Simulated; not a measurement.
## Energy ranking of Gd₂ZrN₃ structures

All numbers below come from DFT PBE, scalar-relativistic, plane waves, PAW. All cells share a 420 eV cutoff and Γ-centred k meshes spaced at most about 0.3 Å⁻¹ (about 0.25 or finer for metals, 2π included). Spin is collinear.

Formation energies are uncorrected and refer to the elements' standard structures at the same level (N₂ as a molecule).

Temperature and zero-point effects are left out. Only the structures computed here compete, so a lower one can exist. The k mesh leaves some 4 meV/atom of noise in the energy of each metallic cell. The 4f shell of Gd is treated without a Hubbard U, which places its levels poorly. Another magnetic order may lie lower.

Invented guesses were relaxed alike, and ends that match in structure, energy and magnetic state were merged. ΔE counts from the first row. Coordination counts N atoms around Gd and Zr (those within 1.25 times the shortest such distance or 1.15 times the sum of covalent radii).

| # | reached from | type and space group | atoms | Å³/atom | coordination | ΔE (meV/atom) | gap on mesh (eV) | moments |
| --- | --- | --- | --- | --- | --- | --- | --- | --- |
| 1 | a cell proposed by chemical analogy | P-3m1 (No. 164) | 6 | 14.1 | Gd 6, Zr 6 | 0 | 0.00 | opposed, 6.8 μB |
| 2 | a cell proposed by chemical analogy | Immm (No. 71) | 6 | 14.1 | Gd 6, Zr 6 | 13 | 0.00 | parallel, 6.8 μB |
| 3 | a cell proposed by chemical analogy | I4/mmm (No. 139) | 6 | 14.2 | Gd 6, Zr 6 | 42 | 0.00 | parallel, 6.8 μB |
| 4 | a cell proposed by chemical analogy | P4/nmm (No. 129) | 12 | 14.3 | Gd 6, Zr 6 | 48 | 0.00 | parallel, 6.8 μB |

The lowest: Space group P-3m1 (No. 164), trigonal, a = 3.401 Å, c = 8.457 Å. Zr is surrounded by 6 N at 2.32 Å, 6 Zr at 3.40 Å and 6 Gd at 3.41 Å; Gd has 6 N at 2.44–2.50 Å, 9 Gd at 3.40–3.49 Å and 3 Zr at 3.41 Å; N on a site of symmetry 3m is surrounded by 3 Zr at 2.32 Å and 3 Gd at 2.50 Å; N on a site of symmetry -3m is surrounded by 6 Gd at 2.44 Å. Its energy over the elements is −1.64 eV/atom. A negative formation energy is needed for stability but isn't enough: competing phases decide. An observed structure of this formula, if there is one, may be missing.

```cif
data_structure
_symmetry_space_group_name_H-M 'P-3m1'
_symmetry_Int_Tables_number 164
_cell_length_a 3.4013
_cell_length_b 3.4013
_cell_length_c 8.4566
_cell_angle_alpha 90.000
_cell_angle_beta 90.000
_cell_angle_gamma 120.000
_cell_volume 84.73
loop_
_atom_site_label
_atom_site_type_symbol
_atom_site_symmetry_multiplicity
_atom_site_Wyckoff_symbol
_atom_site_fract_x
_atom_site_fract_y
_atom_site_fract_z
_atom_site_occupancy
Zr1 Zr 1 a 0.00000 0.00000 0.00000 1
Gd1 Gd 2 d 0.66667 0.33333 0.67071 1
N1 N 2 d 0.33333 0.66667 0.85313 1
N2 N 1 b 0.00000 0.00000 0.50000 1
```

The second: Space group Immm (No. 71), orthorhombic, a = 3.395 Å, b = 4.838 Å, c = 10.319 Å. Zr is surrounded by 6 N at 2.31–2.42 Å, 2 Zr at 3.40 Å and 10 Gd at 3.42–3.44 Å; around Gd lie 6 N at 2.42–2.53 Å, 7 Gd at 3.40–3.44 Å and 5 Zr at 3.42–3.44 Å; around N on a site of symmetry mmm lie 4 Gd at 2.42 Å and 2 Zr at 2.42 Å; N on a site of symmetry mm2 has 2 Zr at 2.31 Å and 4 Gd at 2.42–2.53 Å. Counting N atoms around Gd and Zr, the first and the second both have Gd 6, Zr 6. Cells relaxed within their symmetry can be saddle points. Some types were kept out of the candidates beforehand, so the set may lack a known form.
